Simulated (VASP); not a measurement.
# Si: relaxation of the cell

Si, P6_3/mmc (no. 194), 4 atoms in the cell. PBE; PAW potentials Si_GW (PBE set).

What the run is for: choice of potentials; Relaxation passes: 2.

## Input

INCAR.step1:
```
SYSTEM = Si
GGA = PE
ISMEAR = 0
SIGMA = 0.03
LWAVE = .FALSE.
LCHARG = .FALSE.
NSW = 60
PREC = Accurate
LASPH = .TRUE.
LREAL = .FALSE.
ALGO = Normal
EDIFF = 1E-7
NELM = 120
GGA_COMPAT = .FALSE.
IBRION = 2
ISIF = 3
EDIFFG = -0.005
NELMIN = 4
ENCUT = 500
EFERMI = MIDGAP
```

INCAR.step3, as INCAR.step1 but for:
```
- NSW = 60
- IBRION = 2
- ISIF = 3
- EDIFFG = -0.005
- NELMIN = 4
+ ISIF = 2
```

KPOINTS:
```
k-points
0
Gamma
  7 7 4
```

POSCAR.step1:
```
Si
1.0
    3.8313174605      0.0000000000      0.0000000000
   -1.9156587303      3.3180182508      0.0000000000
    0.0000000000      0.0000000000      6.3326220002
Si
4
Direct
    0.6666666667      0.3333333333      0.9369905000
    0.3333333333      0.6666666667      0.4369905000
    0.6666666667      0.3333333333      0.5630095000
    0.3333333333      0.6666666667      0.0630095000
```

Commands (each step's output is kept before the next begins):
```
cat potpaw_PBE.64/Si_GW/POTCAR > POTCAR
cp INCAR.step1 INCAR
cp POSCAR.step1 POSCAR
mpirun -np 1 vasp_std > vasp.out
cp CONTCAR POSCAR
mpirun -np 1 vasp_std > vasp.out
cp CONTCAR POSCAR
cp INCAR.step3 INCAR
mpirun -np 1 vasp_std > vasp.out
```

## Result

- Volume (A^3): 81.758
- Pressure left (GPa): 0.01
- Ionic steps: 8
- SCF steps in all: 75

Ionic steps, the passes one after another, each with its plane waves set up anew:

| Step | Energy (eV) | Largest force (eV/A) | Volume (A^3/atom) | Pressure (GPa) | SCF steps |
|---|---|---|---|---|---|
| 1 | -21.63016 | 0.0093 | 20.1257 | 1.44 | 14 |
| 2 | -21.63330 | 0.0117 | 20.6555 | -0.90 | 8 |
| 3 | -21.63574 | 0.0108 | 20.4417 | 0.00 | 8 |
| 4 | -21.63573 | 0.0109 | 20.4480 | -0.02 | 5 |
| 5 | -21.63575 | 0.0019 | 20.4482 | -0.02 | 4 |
| 6 | -21.63576 | 0.0018 | 20.4483 | -0.02 | 4 |
| 7 | -21.63576 | 0.0017 | 20.4394 | 0.02 | 4 |
| 8 | -21.63587 | 0.0017 | 20.4394 | 0.01 | 14 |

The volume after each pass is 20.4394, 20.4394 A^3/atom.

VASP 6.6.1 took 83 s on 1 core (Intel Xeon Platinum 8559C (Emerald Rapids)), a shared host.
